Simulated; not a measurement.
input.yaml

```yaml
crystal:
  lattice:
    - [0.0, 2.3796365277, 2.3796365277]
    - [2.3796365277, 0.0, 2.3796365277]
    - [2.3796365277, 2.3796365277, 0.0]
  atoms:
    - { symbol: Mn, position: [0.0, 0.0, 0.0], spin: 2.479 }
    - { symbol: Mn, position: [0.5, 0.5, 0.5], spin: -2.479 }
hamiltonian:
  xc: revpbe
  pseudopotentials:
    kind: paw
    paw:
      Mn: "pseudopotentials/Mn.paw"
basis:
  ecutwfc: 420
  fft_grid_basis: typed
kpoints:
  mp_grid: { grid: [13, 13, 13], shift: [0, 0, 0] }
magnetization:
  spin_polarized: true
scf:
  occupations: { method: fermi_dirac, width: 0.05 }
  lower_state_search: "off"
output:
  stress: true
```

Output

```
Engine: dft, x86_64-unknown-linux-gnu
Pseudopotentials: kind: paw
Pseudopotential: Mn, paw, valence charge 15, recommended cutoff 420 eV (normal) 
Functional definition: revPBE
  parameter kappa = 1.245
  parameter beta = 0.06672455060314922
  exchange = pbe_x(kappa = kappa, mu = beta*pi^2/3)
  correlation = pbe_c(beta = beta)
Crystal: 2 atoms, lattice volume = 26.950 Å³
Basis set: ecut = 420 eV, 531 PW (Γ)
Bands: 22, of which v1, the nominal top of the filled ones, is band 15 counted from 1 (14 counted from 0)
Symmetry: 48 space group operations
Space group: Fm-3m (ITA 225), of the structure as read, at distance tolerance 3.0e-5 Å
Magnetic group: BNS 225.121 (UNI 1623), of the structure as read, at distance tolerance 3.0e-5 Å
k-points: 84 of 2197
Non-local potential: Mn, projectors of the file, l = 0: 3, l = 1: 2, l = 2: 3, l = 3: 1
PAW form: soft (Blöchl's): semilocal exchange-correlation on the pseudo side does not see the compensation charge
PAW frozen core: Mn, regenerated for the run's functional, and the local potential with it (the file was generated under x = pbe(κ = 0.804, μ = 0.2195149727645171), c = pbe(β = 0.06672455060314922))
PAW one-centre angular grid: Mn, 590 points (default); XC on 64 Gauss nodes
Initial density: superposition of atomic densities (chi_scale 0.1, normalization cell)
Starting moments: Σ|m| = 4.958 μB on 2 of 2 sites
Starting magnetic order: antiferromagnet; a translation exchanges its spin sublattices: spin-degenerate at every k-point
Initial wavefunctions: pseudopotential atomic-orbital guess
Functional: x = revpbe(κ = 1.245, μ = 0.2195149727645171), c = pbe(β = 0.06672455060314922)
iter 1 solved again at ethr=7.74e-4 eV; its pass at ethr=3.10e-3 eV (dr2=2.32e-1 eV) is discarded
SCF iter   1: F=—  HF=-7802.607793 eV  |F-HF|=—  |Δ(HF+E_count)|=         —  Δρ=3.25e-2 (↑3.25e-2 ↓3.25e-2)  dr2=2.32e-1  dr2_m=1.13e-1  M=0.000 μB ∫|m|=4.547 μB  β_m=1.00  ethr=7.74e-4  ⟨swp⟩=1.0  Hψ=9283  notcnv=0
spin=Collinear: Kerker preconditioning applied to the charge; magnetization (m = ρ↑ − ρ↓) channel mixes plain (no charge-response kernel on spin).
SCF iter   2: F=—  HF=-7802.862004 eV  |F-HF|=—  |Δ(HF+E_count)|=   2.54e-1  Δρ=1.90e-2 (↑1.90e-2 ↓1.90e-2)  dr2=7.26e-2  dr2_m=2.42e-2  M=0.000 μB ∫|m|=4.787 μB  β_m=1.00  ethr=7.74e-4  ⟨swp⟩=2.7  Hψ=3159  notcnv=0
SCF iter   3: F=—  HF=-7802.879379 eV  |F-HF|=—  |Δ(HF+E_count)|=   1.74e-2  Δρ=1.01e-2 (↑1.01e-2 ↓1.01e-2)  dr2=2.55e-2  dr2_m=5.12e-3  M=0.000 μB ∫|m|=4.883 μB  β_m=1.00  ethr=2.42e-4  ⟨swp⟩=2.2  Hψ=3185  notcnv=0  defer=34
SCF iter   4: F=—  HF=-7802.913574 eV  |F-HF|=—  |Δ(HF+E_count)|=   3.42e-2  Δρ=2.39e-3 (↑2.39e-3 ↓2.39e-3)  dr2=1.39e-3  dr2_m=9.29e-4  M=0.000 μB ∫|m|=4.923 μB  β_m=1.00  ethr=8.50e-5  ⟨swp⟩=2.5  Hψ=3302  notcnv=0  defer=34
SCF iter   5: F=—  HF=-7802.934449 eV  |F-HF|=—  |Δ(HF+E_count)|=   2.09e-2  Δρ=1.68e-3 (↑1.68e-3 ↓1.68e-3)  dr2=9.48e-4  dr2_m=3.29e-4  M=0.000 μB ∫|m|=4.944 μB  β_m=1.00  ethr=4.63e-6  ⟨swp⟩=2.6  Hψ=3120  notcnv=0  defer=34
SCF iter   6: F=—  HF=-7802.946161 eV  |F-HF|=—  |Δ(HF+E_count)|=   1.17e-2  Δρ=1.17e-3 (↑1.17e-3 ↓1.17e-3)  dr2=6.62e-4  dr2_m=5.31e-5  M=0.000 μB ∫|m|=4.954 μB  β_m=1.00  ethr=3.16e-6  ⟨swp⟩=2.0  Hψ=3543  notcnv=0  defer=34
SCF iter   7: F=—  HF=-7802.954471 eV  |F-HF|=—  |Δ(HF+E_count)|=   8.31e-3  Δρ=6.42e-4 (↑6.42e-4 ↓6.42e-4)  dr2=3.12e-5  dr2_m=8.21e-5  M=0.000 μB ∫|m|=4.964 μB  β_m=1.00  ethr=2.21e-6  ⟨swp⟩=2.0  Hψ=2636  notcnv=0  defer=34
SCF iter   8: F=—  HF=-7802.958809 eV  |F-HF|=—  |Δ(HF+E_count)|=   4.34e-3  Δρ=3.35e-4 (↑3.35e-4 ↓3.35e-4)  dr2=3.47e-6  dr2_m=2.60e-5  M=0.000 μB ∫|m|=4.970 μB  β_m=1.00  ethr=1.04e-7  ⟨swp⟩=2.0  Hψ=3089  notcnv=0  defer=34
SCF iter   9: F=—  HF=-7802.961339 eV  |F-HF|=—  |Δ(HF+E_count)|=   2.53e-3  Δρ=2.92e-4 (↑2.92e-4 ↓2.92e-4)  dr2=4.50e-6  dr2_m=1.93e-5  M=0.000 μB ∫|m|=4.975 μB  β_m=0.30  ethr=1.16e-8  ⟨swp⟩=2.2  Hψ=3135  notcnv=0  defer=34
Mixer restart at iter 9: flushing history
spin-set hold released at iteration 9 (site moments contracting): the magnetisation degrees of freedom join the quasi-Newton model from the next iteration; the mixer history was flushed
SCF iter  10: F=—  HF=-7802.962857 eV  |F-HF|=—  |Δ(HF+E_count)|=   1.52e-3  Δρ=3.90e-4 (↑3.90e-4 ↓3.90e-4)  dr2=8.81e-6  dr2_m=3.48e-5  M=0.000 μB ∫|m|=4.978 μB  β_m=0.65  ethr=1.16e-8  ⟨swp⟩=2.0  Hψ=3104  notcnv=0  defer=34
SCF iter  11: F=—  HF=-7802.964547 eV  |F-HF|=—  |Δ(HF+E_count)|=   1.69e-3  Δρ=3.11e-4 (↑3.11e-4 ↓3.11e-4)  dr2=2.15e-6  dr2_m=2.26e-5  M=0.000 μB ∫|m|=4.989 μB  β_m=0.82  ethr=1.16e-8  ⟨swp⟩=3.1  Hψ=3701  notcnv=0  defer=34
SCF iter  12: F=—  HF=-7802.964566 eV  |F-HF|=—  |Δ(HF+E_count)|=   1.87e-5  Δρ=2.05e-4 (↑2.05e-4 ↓2.05e-4)  dr2=1.16e-5  dr2_m=6.37e-6  M=0.000 μB ∫|m|=4.992 μB  β_m=0.75  ethr=7.16e-9  ⟨swp⟩=2.0  Hψ=3104  notcnv=0  defer=34
SCF iter  13: F=—  HF=-7802.964563 eV  |F-HF|=—  |Δ(HF+E_count)|=   2.35e-6  Δρ=3.74e-5 (↑3.74e-5 ↓3.74e-5)  dr2=2.99e-7  dr2_m=2.24e-7  M=0.000 μB ∫|m|=4.993 μB  β_m=0.88  ethr=7.16e-9  ⟨swp⟩=2.0  Hψ=3105  notcnv=0  defer=34
iter 14 did not close the SCF: its close was put off for a magnetic moment that had not settled (scf_convergence_deferred on its scf_iter line)
SCF iter  14: F=-7802.964564 eV  HF=-7802.964564 eV  |F-HF|=4.79e-8  |Δ(HF+E_count)|=   1.67e-7  Δρ=1.91e-5 (↑1.91e-5 ↓1.91e-5)  dr2=3.88e-9  dr2_m=8.59e-8  M=0.000 μB ∫|m|=4.994 μB  β_m=0.94  ethr=3.33e-10  ⟨swp⟩=4.1  Hψ=5740  notcnv=0
SCF iter  15: F=-7802.964564 eV  HF=-7802.964564 eV  |F-HF|=1.31e-8  |Δ(HF+E_count)|=   8.65e-8  Δρ=6.67e-6 (↑6.67e-6 ↓6.67e-6)  dr2=1.87e-8  dr2_m=3.20e-9  M=0.000 μB ∫|m|=4.994 μB  ethr=1.29e-11  ⟨swp⟩=1.6  Hψ=5487  notcnv=0
SCF 1 converged in 15 iterations: F = -7802.964564 eV  dr2 = 1.87e-8
SCF converged after 15 iterations
Magnetization: 0.0000 μB (15.0000 up, 15.0000 down)
Absolute magnetization: 4.9941 μB (∫|ρ↑−ρ↓|, with the PAW one-centre terms)
Spin contamination: 1.9503 ħ² per cell (⟨S²⟩ above its minimum at these occupations)
Per-site moments (μB) at R_I (Å): [(2.3279326545275563, 0.9816000676762499), (-2.3279326545275563, 0.9816000676762499)]
Free energy (F): -7802.964564 eV
Harris-Foulkes:  -7802.964564 eV  (|F-HF|=1.31e-8)
Internal energy: -7802.951044 eV  (E = F + TS)
E sigma→0 (E₀):  -7802.957804 eV
Entropy (-TS):   -0.013520 eV (-6.760 meV/atom)
Fermi energy:    16.224627 eV
--- Per-component energies (eV) ---
  E_band       = -444.753213
  E_kinetic    = 611.252743
  E_local      = -3749.443592  (includes V_loc(G=0)·N_el)
  E_nonlocal   = 484.748892
  E_hartree    = 1549.564674
  E_xc         = -227.707090
  E_vxc        = -291.124340  (∫ρ·V_xc dr)
  E_paw        = -2608.261297  (= ΣΔE_a)
  E_vpaw       = -599.306090  (= ΣTr[D̂ρ^β])
  E_aug_tail   = -0.000018  (compensation charges beyond the density's cutoff)
  E_ewald      = -3863.034292
  E_core_change = -0.071063  (= ΣΔE_core)
  E_smearing   = -0.013520  (= −TS)
  E_closure    = 0.000000  (closes the sum)
  Σ components = -7802.964564   (vs F -7802.964564, Δ=0.00e0)
--- Stress (GPa, compression-positive) ---
        3.697586       0.000000       0.000000
       -0.000000       3.697586       0.000000
        0.000000       0.000000       3.697586
  P = ⅓ Tr σ = 3.6976 GPa (36.976 kbar)
```

Run time: the revPBE equation of state behind this (2 atoms in its input) needed 1.9 s of wall time on 2 threads of Intel Xeon Platinum 8375C (Ice Lake). The host was shared, so the time is rough. The program was a development build.
